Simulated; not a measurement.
All numbers below come from DFT PBE, scalar-relativistic, plane waves, PAW. All cells share a 420 eV cutoff and Γ-centred k meshes spaced about 0.3 Å⁻¹ or finer (0.25 for metals, 2π included). No spin polarisation in the final relaxations.

Temperature and zero-point effects are left out. All come from trial cells, and lower structures may exist.

Question: Which of these relaxed structures of Y₂AlGe₄ is the lowest in energy?
A.

```
Y Al Ge
1.0
     5.90960    0.00000    0.00000
    -2.95480    5.11787    0.00000
     0.00000    0.00000    4.97920
Y Al Ge
2 1 4
Direct
  0.33333 0.66667 0.00000
  0.66667 0.33333 0.00000
  0.00000 0.00000 0.50000
  0.50000 0.00000 0.50000
  0.00000 0.50000 0.50000
  0.50000 0.50000 0.50000
  0.00000 0.00000 0.00000
```

B.

```
Y Al Ge
1.0
     3.99081    0.00000    0.00000
     0.00000    3.99081    0.00000
     0.00000    0.00000    9.73506
Y Al Ge
2 1 4
Direct
  0.50000 0.00000 0.74361
  0.00000 0.50000 0.25639
  0.50000 0.50000 0.00000
  0.50000 0.00000 0.16051
  0.00000 0.50000 0.83949
  0.50000 0.50000 0.50000
  0.00000 0.00000 0.50000
```

C.

```
Y Al Ge
1.0
     6.16781    0.00000    0.00000
     0.00000    6.16781    0.00000
     0.00000    0.00000    4.08032
Y Al Ge
2 1 4
Direct
  0.50000 0.00000 0.50000
  0.00000 0.50000 0.50000
  0.00000 0.00000 0.50000
  0.76395 0.76395 0.00000
  0.23605 0.23605 0.00000
  0.23605 0.76395 0.00000
  0.76395 0.23605 0.00000
```

Answer: C. It has space group P4/mmm (No. 123); the next, B, with space group P-4m2 (No. 115), lies 35 meV/atom higher. Counting Ge atoms around Al and Y (those within 1.25 times the shortest such distance or 1.15 times the sum of covalent radii; the shortest distance is added where it is long for a bond), the lowest has Y 8, Al 8 from 2.9 Å and the next has Y 8, Al 4.

With atoms moved at random, P-4m2 came back. The P4/mmm cell has imaginary phonons, to 35i cm⁻¹ on its k mesh, which in a cell without a gap can be an artefact. Without a clear test, and held by symmetry: P6/mmm. Some candidate types were left out of the draw beforehand, so a known form may be missing.

Timing: 6 of the runs behind this (PBE cell relaxation; inputs of 7 atoms) took 23 s to 4.1 min of wall time each (median 53 s), on one thread of Arm Neoverse V2. Launch command: `dft run input.yaml --threads 1 --pin off --max-ram 2560MiB --backend cpu --events-out ev --progress --plain --runs-dir out`. The hosts were shared, so the times are rough. The program was a development build.
